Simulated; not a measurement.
A set of 12 reactions (hydrogen abstraction), with CCSD(T)/CBS values in kJ/mol:

```tsv
reaction	ΔE
`[SiH3]S[SiH2]Cl` + `[OH]`• → `[SiH2]S[SiH2]Cl`• + H₂O	-128.8
`[SiH3]OBCl` + F• → `[SiH3]O[B]Cl`• + H–F	-131.0
`N[SiH](Cl)Cl` + H• → `[NH][SiH](Cl)Cl`• + H₂	46.8
`N[SiH](N)Cl` + `[OH]`• → `[NH][SiH](N)Cl`• + H₂O	-18.8
`CS[SiH](F)Cl` + Cl• → `CS[Si](F)Cl`• + HCl	-31.7
`[SiH3]S[SiH2]Cl` + `[SiH3]`• → `[SiH2]S[SiH2]Cl`• + SiH₄	-6.2
`N[SiH](Cl)Cl` + `[OH]`• → `[NH][SiH](Cl)Cl`• + H₂O	-22.1
H₂S + `[SiH3]`• → `[SH]`• + SiH₄	-2.3
`C[O][MgH]` + `[OH]`• → `C[O][Mg]`• + H₂O	-216.0
`N[SiH](N)Cl` + Cl• → `[NH][SiH](N)Cl`• + HCl	60.2
`[CH3][GeH2][Cl]` + `F[C](F)F`• → `[CH3][GeH][Cl]`• + `FC(F)F`	-99.4
`[AuH]` + `[SiH3]`• → Au• + SiH₄	-87.3
```

Calculated with an electronic-structure code (gas phase, PBE0-D4/def2-TZVP geometries, no zero-point term in ΔE). CCSD(T)/CBS is the MP2 limit (def2-TZVPP, def2-QZVPP) plus CCSD(T) − MP2 in def2-TZVPP, frozen cores. Small cases extrapolate CCSD(T) itself. Functionals use def2-TZVPP. B3LYP here is the variant with VWN-RPA as its local correlation; programs differ in this. Open shells (•) are unrestricted, without spin–orbit coupling. Spin–orbit coupling would lower the free atoms: a little for Cl, F. Elements past krypton have def2 core potentials. For Au, Ge, Mg outer-core shells are correlated without core-valence functions, so the limit isn't a true one: a few kJ/mol of doubt a bond, and 10 to 20 or more in all where bonds break to atoms. Scalar relativity is left out up to krypton. One conformer a species, not always the lowest.

**Question.** Give the mean, mean absolute and largest difference (level minus CCSD(T)/CBS, kJ/mol) for: PBE-D4, r2SCAN-D4, PBE0-D4, B3LYP-D4, ωB97X-V, ωB97M-V, PBE, r2SCAN, PBE0, MP2/def2-TZVPP, MP2/def2-QZVPP, SCS-MP2/def2-QZVPP, HF/CBS(def2), CCSD/CBS(def2). (Best estimate.)

**Answer.** The program gave:
| level | mean | mean absolute | largest |
| --- | --- | --- | --- |
| PBE-D4 | -9.0 | 13.9 | -30.6 |
| r2SCAN-D4 | -3.2 | 8.9 | -20.6 |
| PBE0-D4 | -1.7 | 5.6 | -15.4 |
| B3LYP-D4 | -3.0 | 6.1 | -18.0 |
| ωB97X-V | 1.7 | 8.9 | -31.3 |
| ωB97M-V | 0.1 | 7.9 | -30.4 |
| PBE | -9.6 | 14.4 | -31.1 |
| r2SCAN | -3.4 | 9.0 | -21.0 |
| PBE0 | -2.2 | 5.2 | -15.8 |
| MP2/def2-TZVPP | -2.4 | 10.1 | -33.3 |
| MP2/def2-QZVPP | -3.5 | 11.7 | -34.5 |
| SCS-MP2/def2-QZVPP | 0.0 | 5.6 | -13.3 |
| HF/CBS(def2) | 19.8 | 40.3 | 93.4 |
| CCSD/CBS(def2) | 1.4 | 4.4 | -9.4 |

The largest T1 diagnostic in the set is 0.027, for `[AuH]` (customary mark 0.02).

CCSD(T)/CBS is a level of theory with its own doubt, and the functionals carry their triple-zeta basis error, so these figures describe this set and don't rank the functionals.

Wall-clock times of runs on species here (2 to 9 atoms): PBE-D4/def2-TZVPP single point (26 runs), 0.1 to 6.5 s each; B3LYP-D4/def2-TZVPP single point (26 runs), 0.1 to 13 s each; wB97X-V/def2-TZVPP single point (26 runs), 0.15 to 23 s each; wB97M-V/def2-TZVPP single point (26 runs), 0.15 to 29 s each; PBE0-D4/def2-TZVP relaxation (26 runs), 0.15 s to 2.1 min each; PBE0-D4/def2-TZVP vibrational analysis (25 runs), 0.15 s to 5.4 min each. They ran on 2 to 4 threads of various AMD EPYC and Arm Neoverse processors (where recorded). Some hosts were shared, and the program was a development build.
